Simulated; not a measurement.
**What DFT gives for KLuSe2**

```
Lu K Se
1.0
     4.05134    0.00000    0.00000
    -2.02567    3.50857    0.00000
    -2.02567    1.16952    7.47926
Lu K Se
1 1 2
Direct
  0.50000 0.50000 0.50000
  0.00000 0.00000 0.00000
  0.23369 0.76631 0.70107
  0.76631 0.23369 0.29893
```

The numbers come from plane-wave PAW DFT: a composed functional ({exchange: pbe, correlation: pbe, exx: {coeff: 0.106, omega: 0.104}}), no spin polarisation, 420 eV, 6×6×6 Γ-centred k points, fermi-dirac occupations (width 0.1 eV). Nothing was relaxed.

(1) Where is the largest force?

(2) Which orbitals make up the band edges?

(3) Metal or insulator? Give the gap.

(4) Is the cell too large or too small?

Origin: a known structure type with other elements, at an estimated volume, so it need not be a known compound. Caveats: the exchange threshold is loose for a stress; the SCF threshold is loose for a stress.

## Answers

(1) The largest is on Se3 (and as large on other atoms): 0.43 eV/Å, components (0.00, 0.00, 0.43). It makes 123° with the line to a nearest neighbour, Lu1 at 2.78 Å.

(2) Within 0.7 eV of the edges, the states project mainly on Se p (93 %) below the gap and on Lu d (72 %) above it.

(3) The gap is 2.34 eV, indirect (the least direct gap found is 3.39 eV).

(4) The pressure is 3.7 GPa (compression positive), so with the atoms held at these fractions the cell would first expand.

Cost: the run behind this (4 atoms in its input) needed 11 min of wall time on 2 threads of Intel Xeon Platinum 8259CL (Skylake/Cascade Lake), with a peak memory of 4.9 GiB. Launch command: `dft run input.yaml --threads 2 --pin off --max-ram 5632MiB --backend cpu --events-out ev --progress --plain --runs-dir out`. The host was shared with other jobs. The program was a development build.
